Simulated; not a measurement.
Computed with DFT PBE, scalar-relativistic, plane waves, PAW. Settings: cutoff 420 eV, Γ-centred meshes spaced at most about 0.3 Å⁻¹, and about 0.25 Å⁻¹ or finer for metals (2π included), Gaussian smearing. No spin polarisation.

Temperature and zero-point effects are left out.

Problem. Which of these relaxed structures of Si3Bi2TeSe2 is the lowest in energy?
A. Space group P-3m1 (No. 164), trigonal, a = 4.092 Å, c = 14.525 Å. Si on a site of symmetry 3m has 3 Si at 2.53 Å, 3 Si at 2.97 Å and 3 Se at 3.43 Å; Bi has 3 Se at 2.88 Å and 3 Te at 3.24 Å; around Te lie 6 Bi at 3.24 Å; Se has 3 Bi at 2.88 Å and 3 Si at 3.43 Å; 1 more site not described.
B. Space group Amm2 (No. 38), orthorhombic, a = 7.505 Å, b = 4.208 Å, c = 19.768 Å. Around Si on a site of symmetry mm2 lie 2 Te at 2.58 Å and 2 Bi at 2.70 Å; Bi has 3 Si at 2.70–2.73 Å and 1 Bi at 3.21 Å; Te is surrounded by 2 Si at 2.58 Å; around Se on its first site lie 2 Si at 2.37 Å; 2 more sites not described.

Solution. B. The other, A, lies 59 meV/atom higher. A holds Si–Si nets (shortest 2.53 Å); in B the shortest Si–Si distance is 3.69 Å. Both come from invented guesses. The lowest form computed isn't among them: it has space group Cm (No. 8), 25.3 Å³/atom and lies 12 meV/atom below the best shown. Even the lowest of the cells shown lies +0.07 eV/atom against the elements.

Weakly bound directions are ill-defined at this level, which has no dispersion term (Amm2, P-3m1), and this can change margins and order among such cells. Spin–orbit coupling, which can matter for Bi and Te, is left out. Cells relaxed within their symmetry can be saddle points. Some types were kept out of the candidates beforehand, so the set may lack a known form.
